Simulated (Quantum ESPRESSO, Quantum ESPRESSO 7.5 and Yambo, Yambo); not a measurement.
**BN (Qingsongite): Bethe-Salpeter spectra with Yambo**

Wanted: excitons and ε₂ of BN (Qingsongite), with cost.

Program: Quantum ESPRESSO 7.5 and Yambo 5.3.0. Level of theory: PBE and many-body steps on it, plane waves. Results are calculated unless marked as measured.

## Step 1: Set-up

It takes space group F-43m (No. 216, cubic). The conventional cell has a = 3.615 Å, b = 3.615 Å, c = 3.615 Å, α = 90.00°, β = 90.00°, γ = 90.00°. B has 4 N at 1.57 Å nearest. Nearest to N lie 4 B at 1.57 Å. Farther neighbours and most contacts between anions are not listed.

The cell and positions come from the Crystallography Open Database and are kept as given unless a step says otherwise.

## Step 2: Empty states on the mesh, 8×8×8 mesh, 53 bands

This step: Quantum ESPRESSO 7.5; DFT, PBE, plane waves, norm-conserving pseudopotentials.

The sums over transitions need many empty states on a uniform mesh; this step solves for them.

File pw.in:

```
&control
  calculation = 'nscf'
  prefix = 'x'
  outdir = 'o'
  pseudo_dir = 'pseudo'
/
&system
  ibrav = 0
  nat = 2
  ntyp = 2
  ecutwfc = 72.0
  nbnd = 53
  force_symmorphic = .true.
/
&electrons
  conv_thr = 1e-9
  electron_maxstep = 80
  diago_full_acc = .true.
  diago_thr_init = 5e-6
/
ATOMIC_SPECIES
  B 10.81 B.upf
  N 14.007 N.upf
CELL_PARAMETERS angstrom
  -0.0000000000 1.8075000000 1.8075000000
  1.8075000000 0.0000000000 1.8075000000
  1.8075000000 1.8075000000 -0.0000000000
ATOMIC_POSITIONS crystal
  B 0.0000000000 0.0000000000 0.0000000000
  N 0.2500000000 0.2500000000 0.2500000000
K_POINTS automatic
  8 8 8 0 0 0
```

Run with:

```
OMP_NUM_THREADS=1 mpirun -n 4 pw.x -nk 4 -in pw.in > pw.out
```

Log:

```text
Program PWSCF v.7.5 starts

     This program is part of the open-source Quantum ESPRESSO suite
     for quantum simulation of materials; please cite
         "P. Giannozzi et al., J. Phys.:Condens. Matter 21 395502 (2009);
         "P. Giannozzi et al., J. Phys.:Condens. Matter 29 465901 (2017);
         "P. Giannozzi et al., J. Chem. Phys. 152 154105 (2020);
     in publications or presentations arising from this work. More details at

     Atomic positions and unit cell read from directory:
     o/x.save/

     Message from routine setup:
[...]
k = 0.1768 0.1768-0.1768 (   821 PWs)   bands (ev):

[...]
103.4917 105.8887 105.8887 106.3797 109.4734 109.4734 110.3632 117.2239
   117.2239 117.9518 119.9669 126.2043 126.2043 128.3827 129.1674 129.1674
   136.1788 136.8899 136.8899 139.8150 140.4712

          k = 0.2652 0.2652-0.2652 (   820 PWs)   bands (ev):

     [... further k-points ...]

     highest occupied, lowest unoccupied level (ev):    11.1555   15.6904

     XML data file, pseudopotentials, collected wavefunctions

=------------------------------------------------------------------------------=
   JOB DONE.
=------------------------------------------------------------------------------=
```

Wall time 3.1 s (4 MPI ranks of Arm Neoverse V1, shared host); peak memory 0.18 GiB; 12 s of CPU time.

This step gave:

```
gap                                                           : 4.535 eV
k of the valence top                                          : 0, 0, 0
k of the conduction bottom                                    : 0, -0.5, -0.5
least direct gap                                              : 8.878 eV
k points computed                                             : 29
lowest point of the top converged band, above the valence top : 119.7461 eV
```

On this mesh the gap is 4.535 eV.

The density comes from a self-consistent run that is not shown.

## Step 3: Conversion and set-up

This step: Yambo 5.3.0; conversion and set-up on PBE, plane waves, norm-conserving pseudopotentials.

The states are converted to the many-body program's format and the q mesh is built.

Run with:

```
(cd o/x.save; p2y > p2y.log; mv SAVE ../..); yambo > setup.log
```

Log:

```text
 Yambo, version 5.3.0

 [02] CORE Variables Setup
 =========================

  [02.01] Unit cells
  ==================

  Cell kind             :  FCC
  Atoms in the cell     :  B  N
  number of B  atoms    :  1
  number of N  atoms    :  1

  List of atomic masses
  Mass of B     :  10.81000
  Mass of N     :  14.00700

  List of atomic coordinates    : [cc]
  B1       :  0.000000  0.000000  0.000000  order 1
  N1       :  1.707840  1.707840  1.707840  order 2

  Alat factors          :  3.415680  3.415680  3.415680 [a.u.]
  Direct lattice volume :  79.70059 [a.u.]
[...]
Q [ 1]         [rlu]:  0.000000  0.000000  0.000000
 Q [ 2]         [rlu]: -0.19961E-16 -0.19961E-16  0.12500
 Q [ 3]         [rlu]:  0.53430E-17  0.53430E-17  0.25000
[...]
Q [ 8]         [rlu]: -0.22413E-16  0.12500      0.37500
 Q [ 9]         [rlu]: -0.67428E-16  0.12500      0.50000
 Q [10]         [rlu]:  0.44825E-16  0.12500     -0.37500
     [... 17 further rows ...]
 Q [28]         [rlu]:  0.125000 -0.500000 -0.375000
 Q [29]         [rlu]:  0.250000 -0.500000 -0.250000

  [03.01] X indexes
  =================

   [03.01.01] Sigma indexes
   ========================

 [06] Game Over & Game summary
```

## Step 4: Screening and self-energy, 8×8×8 mesh, 53 bands, screening to 210.9 eV

G0W0 replaces the xc potential by the self-energy, built once from these orbitals. Only a window of levels is corrected, while the sums run over the empty bands that the input names.

This step: G0W0 on PBE, plane waves, norm-conserving pseudopotentials.

File gw1.in:

```
HF_and_locXC
gw0
dyson
ppa
em1d
rim_cut
RandQpts= 1000000
RandGvec= 1 RL
EXXRLvcs= 72 Ry
VXCRLvcs= 288 Ry
Chimod= "HARTREE"
% BndsRnXp
 1 | 53 |
%
NGsBlkXp= 15.5 Ry
% LongDrXp
 1 | 1 | 1 |
%
% GbndRnge
 1 | 53 |
%
DysSolver= "n"
ExtendOut
PPAPntXp= 27.21138 eV
% QPkrange
 1 | 29 | 2 | 6 |
%
```

Run with:

```
OMP_NUM_THREADS=1 mpirun -n 4 yambo -F gw1.in -J gw1 -C gw1 > gw1.log
```

Log:

```text
 Yambo, version 5.3.0

 [02] CORE Variables Setup
 =========================

  [... cell, symmetries and grids as in the set-up ...]

  [02.05] Energies & Occupations
  ==============================

  [X] === General ===
  [X] Electronic Temperature                        :  0.000000  0.000000 [eV K]
  [X] Bosonic    Temperature                        :  0.000000  0.000000 [eV K]
  [X] Finite Temperature mode                       : no
  [X] El. density                                   :  0.67737E+24 [cm-3]
[...]
Sx RL components                                 :   893

   QP @ state[ 1 ] K range                          :   1  29
   QP @ state[ 1 ] b range                          :   2   6
   GF energies kind                                 : Perdew, Burke & Ernzerhof(X)+Perdew, Burke & Ernzerhof(C)
   GF WF`s kind                                     : Perdew, Burke & Ernzerhof(X)+Perdew, Burke & Ernzerhof(C)
   Xs energies kind                                 : Perdew, Burke & Ernzerhof(X)+Perdew, Burke & Ernzerhof(C)
   Xs WF`s kind                                     : Perdew, Burke & Ernzerhof(X)+Perdew, Burke & Ernzerhof(C)

 [11] Game Over & Game summary
```

Numbers from this step:

```yaml
g0w0_gap_on_the_mesh: 5.955 eV
starting_gap_on_the_mesh: 4.535 eV
k_of_the_valence_top: 0, 0, 0
k_of_the_conduction_bottom: 0, -0.5, -0.5
least_direct_g0w0_gap_on_the_computed_points: 10.89 eV
```

The gap on the mesh goes from 4.53 eV to 5.96 eV, a correction of +1.42 eV.

The gap opens by 1.420 eV; the next steps shift the empty bands rigidly by 2.010 eV, the correction at the start's least direct gap.

## Step 5: Excitons

Optical absorption needs the electron-hole interaction, solved here in a basis of vertical transitions on the mesh.

This step: Bethe-Salpeter equation on PBE with a scissors shift, plane waves, norm-conserving pseudopotentials.

File bse3.in:

```
optics
bss
bse
em1s
dipoles
rim_cut
RandQpts= 1000000
RandGvec= 1 RL
Chimod= "HARTREE"
BSKmod= "SEX"
BSEmod= "resonant"
BSSmod= "d"
BSENGexx= 30 Ry
BSENGBlk= 6 Ry
% BSEQptR
 1 | 1 |
%
% BSEBands
 2 | 8 |
%
% BEnRange
 0 | 16 | eV
%
% BDmRange
 0.1 | 0.1 | eV
%
BEnSteps= 161
% BLongDir
 1 | 0 | 0 |
%
% BndsRnXs
 1 | 26 |
%
NGsBlkXs= 6 Ry
% LongDrXs
 1 | 1 | 1 |
%
% KfnQP_E
 2.01 | 1.0 | 1.0 |
%
WRbsWF
```

Run with:

```
OMP_NUM_THREADS=1 mpirun -n 4 yambo -F bse3.in -J bse3 -C bse3 > bse3.log
```

Log:

```text
 Yambo, version 5.3.0

 [02] CORE Variables Setup
 =========================

  [... cell, symmetries and grids as in the set-up ...]

  [02.05] Energies & Occupations
  ==============================

  [X] === General ===
  [X] Electronic Temperature                        :  0.000000  0.000000 [eV K]
  [X] Bosonic    Temperature                        :  0.000000  0.000000 [eV K]
  [X] Finite Temperature mode                       : no
  [X] El. density                                   :  0.67737E+24 [cm-3]
  [X] Fermi Level                                   :  11.15554 [eV]

  [X] === Gaps and Widths ===
  [X] Conduction Band Min                           :  4.534823 [eV]
  [X] Valence Band Max                              :  0.000000 [eV]
  [X] Filled Bands                                  :   4
  [X] Empty Bands                                   :    5   53
  [X] Direct Gap                                    :  8.878135 [eV]
  [X] Direct Gap localized at k                     :  1
  [X] Indirect Gap                                  :  4.534823 [eV]
  [X] Indirect Gap between kpts                     :   1  21
  [X] Last valence band width                       :  6.499738 [eV]
  [X] 1st conduction band width                     :  6.083197 [eV]

 [03] Transferred momenta grid and indexing
 ==========================================

 [BZ sampling] Q-grid is User defined and/or read from the database

 IBZ Q-points                                      :  29
 BZ  Q-points                                      :   512

 K/Q-points units:
 rlu = crystal or reduced units; cc = cartesian coordinates; iku = interal k-units

 Q [ 1]         [rlu]:  0.000000  0.000000  0.000000
 Q [ 2]         [rlu]: -0.19961E-16 -0.19961E-16  0.12500
 Q [ 3]         [rlu]:  0.53430E-17  0.53430E-17  0.25000
 Q [ 4]         [rlu]: -0.70741E-17 -0.70741E-17  0.37500
 Q [ 5]         [rlu]: -0.10686E-16 -0.10686E-16 -0.50000
 Q [ 6]         [rlu]: -0.13995E-17  0.12500      0.12500
 Q [ 7]         [rlu]: -0.48728E-17  0.12500      0.25000
 Q [ 8]         [rlu]: -0.22413E-16  0.12500      0.37500
 Q [ 9]         [rlu]: -0.67428E-16  0.12500      0.50000
 Q [10]         [rlu]:  0.44825E-16  0.12500     -0.37500
     [... 17 further rows ...]
 Q [28]         [rlu]:  0.125000 -0.500000 -0.375000
 Q [29]         [rlu]:  0.250000 -0.500000 -0.250000

  [03.01] X + BSE indexes
  =======================

   [03.01.01] Sigma indexes
   ========================

 [04] Coloumb potential Random Integration (RIM)
 ===============================================

  [04.01] RIM initialization
  ==========================

  * Diagonal components only detected *

  8 x (sBL volume)        :  0.048629 [a.u.]
  sBZ random points       :  1000000
  Points outside the sBZ  :   7987327
  RL volume               :  3.112276 [a.u.]
  Integrated volume       :  3.117214 [a.u.]

  [04.02] RIM integrals
  =====================

  Gamma point sphere radius             :  0.066209 [a.u.]
  Points outside the sphere             :   799513
  [Int_sBZ(q=0) 1/q^2]*(Vol_sBZ)^(-1/3) =:  7.764325
                                 should be <:  7.795600

  Summary of Coulomb integrals for non-metallic bands |Q|[au] RIM/Bare

  Q [1] 0.100000E-4 0.995988 * Q [2] 0.199133 1.066654
  Q [6] 0.229939 1.065697 * Q [12] 0.325183 1.027401
  Q [7] 0.381311 1.020783 * Q [3] 0.398266 1.018268
  Q [13] 0.459878 1.014976 * Q [11] 0.501141 1.012108
  Q [22] 0.514159 1.011863 * Q [8] 0.563233 1.010068
  Q [14] 0.597399 1.009284 * Q [4] 0.597399 1.009027
[...]
Q [27] 0.829057 1.005405 * Q [24] 0.860353 1.005108
  Q [26] 0.883098 1.005043 * Q [21] 0.919756 1.004671
  Q [28] 0.948063 1.004468 * Q [20] 0.975549 1.004343
  Q [29] 1.028319 1.004012

 [WARNING] [Xs] User bands 1-26 break level degeneracy

 [05] External/Internal QP corrections
 =====================================

 [QP_apply] Action to be applied: USER defined scissor

  [05.01]  QP corrections report
  ==============================

  [K+QP] === General ===
[...]
[K+QP] Fermi Level                                :  0.000000 [eV]

  [K+QP] === Gaps and Widths ===
  [K+QP] Conduction Band Min                        :  6.544823 [eV]
  [K+QP] Valence Band Max                           :  0.000000 [eV]
  [K+QP] Filled Bands                               :   4
  [K+QP] Empty Bands                                :    5   53
  [K+QP] Direct Gap                                 :  10.88814 [eV]
  [K+QP] Direct Gap localized at k                  :  1
  [K+QP] Indirect Gap                               :  6.544823 [eV]
  [K+QP] Indirect Gap between kpts                  :   1  21
  [K+QP] Last valence band width                    :  6.499738 [eV]
  [K+QP] 1st conduction band width                  :  6.083197 [eV]

  [coarse-grid] Minimum Bare Gap        [ev]:  4.534823
  [coarse-grid] Minimum Gap Correction  [ev]:  2.010000

  Eqp @ K [ 1]
   -20.2103    -0.336875E-8 -0.274598E-8   0.00000      10.8881      10.8881      10.8881      12.3760
  Eqp @ K [ 2]
  -19.83136  -1.86849  -0.37960  -0.37960  11.25125  11.45681  11.45681  13.55554
  Eqp @ K [ 3]
  -18.73115  -5.46693  -1.12834  -1.12834  11.71181  12.40660  12.40660  15.58299
  Eqp @ K [ 4]
  -17.10507  -8.91863  -1.72621  -1.72621  12.08187  12.77967  12.77967  16.86516
  Eqp @ K [ 5]
  -15.98786 -10.68327  -1.94357  -1.94357  12.22013  12.78874  12.78874  17.26500
  Eqp @ K [ 6]
  -19.70561  -1.24660  -1.10941  -1.10941  10.21728  12.41300  12.41300  13.52936
  Eqp @ K [ 7]
  -18.84599  -4.20793  -1.98763  -1.43910  10.40152  13.23745  13.68239  14.76221
  Eqp @ K [ 8]
  -17.37449  -7.64389  -2.51575  -2.27185  11.08959  13.61972  14.19076  15.97409
  Eqp @ K [ 9]
  -15.89362 -10.12445  -3.03096  -2.51981  11.57014  13.59384  13.93225  17.38759

 [06] Dipoles
 ============

  [06.01] Setup: observables and procedures
  =========================================

  [WARNING] [r,Vnl^pseudo] included in position and velocity dipoles.

  [WARNING] In case H contains other non local terms, these are neglected

 [07] Static Dielectric Matrix
 =============================

 [WR./bse3//ndb.em1s]------------------------------------------------------------
  Brillouin Zone Q/K grids (IBZ/BZ)                :    29   512    29   512
  RL vectors                                       :  1211 [WF]
  Coulomb cutoff potential                         : none
  Electronic Temperature                           :  0.000000 [K]
  Bosonic    Temperature                           :  0.000000 [K]
  Static diel. fun.  energies                      : Perdew, Burke & Ernzerhof(X)+Perdew, Burke & Ernzerhof(C)
  wavefunctions                                    : Perdew, Burke & Ernzerhof(X)+Perdew, Burke & Ernzerhof(C)
  Global Gauge                                     : length
  X matrix size                                    :  27
  X band range                                     :   1  26
  X e/h energy range                               : -1.000000 -1.000000 [eV]
  X Time ordering                                  : T
  X Hxc Kernel                                     : HARTREE
  X Drude frequency                                :  0.000000  0.000000
  X poles                                          :  100.0000 [o/o]
  RL vectors in the sum                            :  1211
  [r,Vnl] included                                 : yes
  Field direction                                  :  0.577350E-5  0.577350E-5  0.577350E-5
  BZ energy Double Grid                            : no
  BZ energy DbGd points                            : 0
  BZ Q point size factor                           : -1.000000
  X Optical Averaged directions                    : none

 [08] Bethe Salpeter Equation driver
 ===================================

  [08.01] Bethe Salpeter Equation @q1
  ===================================

   [08.01.01] Transition pre-analysis @q1
   ======================================

   [08.01.02] Transition Groups build-up @q1
   =========================================

   [BSK] Transition groups (total):   58
   [BSK] Size (resonant):   6144
   [BSK]         (total):   6144
   [BSK] N. of matrices :  1

   [08.01.03] Loading Dipoles @q1
   ==============================

   [08.01.04] Independent Particles properties @q1
   ===============================================

   ==========================================================

   [BSE] Exchange components :  259
   [BSE] Correlation components :   27  229

    [08.01.05.01] Screened interaction header I/O
    =============================================

    [08.01.05.02] Main kernel loop
    ==============================

    [08.01.05.03] Wave-Function Phases
    ==================================

    [BSE] WF phases found       :  74.98974 [o/o]

   [08.01.06] BSE solver(s) @q1
   ============================

   [08.01.07] Diago Solver @q1
   ===========================

 [11] Game Over & Game summary
```

This step gave:

* transitions in the window: 6144
* direct gap of the transition levels: 10.89 eV
* lowest state: 10.39 eV
* first strong exciton (over a fiftieth of the strongest listed): 10.39 eV
* binding of the lowest state below the direct gap: 0.4969 eV
* Coulomb term of one mesh cell: 0.5021 eV

The binding is 0.99 times the screened Coulomb term of one mesh cell (0.50 eV), so it is not shown settled.

The lowest state lies at 10.391 eV, 0.497 eV under the direct gap.

Lines within 3 meV are set at the lowest of them, and the highest group, which the list may cut short, is left out. Lines of the exciton spectrum (strongest = 100):

```csv
position (eV),lines merged,"strength, relative"
10.391,6,40
10.406,2,0.0
10.423,1,0.0
10.786,3,100
10.805,3,0.0
10.848,3,0.0
10.855,3,0.0
10.916,2,0.0
```

The ε₂ has structure finer than the step of the table below, so its rows give means over 0.5 eV, whole bins alone (the curve runs from 0 to 16 eV). Peaks (eV: height): BSE 10.40: 14.6, 10.80: 34.9, 11.70: 23.2, 12.50: 19.4, 15.70: 6.76; no electron-hole interaction 11.80: 9.10, 12.30: 10.8, 13.60: 19.0, 15.30: 8.70, 15.90: 8.93.

Field along x; broadening 0.1 eV; transition window only. Limits: finite bands, cutoff and mesh; exciton not shown settled in the k mesh. Table of ε₂ by photon energy; means over each step:

```csv
photon energy (eV),BSE,no electron-hole interaction
0.5,0.0155,0.0110
1.0,0.0169,0.0118
1.5,0.0186,0.0128
2.0,0.0205,0.0139
2.5,0.0228,0.0151
3.0,0.0254,0.0165
3.5,0.0285,0.0181
4.0,0.0323,0.0200
4.5,0.0370,0.0223
5.0,0.0427,0.0249
5.5,0.0499,0.0281
6.0,0.0593,0.0319
6.5,0.0716,0.0367
7.0,0.0886,0.0427
7.5,0.113,0.0504
8.0,0.150,0.0607
8.5,0.211,0.0750
9.0,0.326,0.0960
9.5,0.608,0.130
10.0,2.24,0.194
10.5,13.4,0.439
11.0,23.3,1.57
11.5,14.0,4.98
12.0,12.3,7.57
12.5,16.3,9.11
13.0,12.1,7.86
13.5,5.11,13.9
14.0,4.49,14.5
14.5,3.53,11.0
15.0,4.58,5.87
15.5,5.91,6.70
```

[end of part 1 of 4]

[Paths, hosts, dates, memory and timing lines, banners, echoed tables and standing remarks are left out of the program output.]

[Logs are printed without paths, hosts, clocks, repeated set-up lines and the standing remarks that a program may print on its own settings, such as how far it seeks lower states.]

[Runs of the session that timed out or met a known fault of the program may be left out.]

[Hosts, paths, dates, database ids (printed as entryN), source tags and the programs' standing remarks are cut or masked in the printed files.]
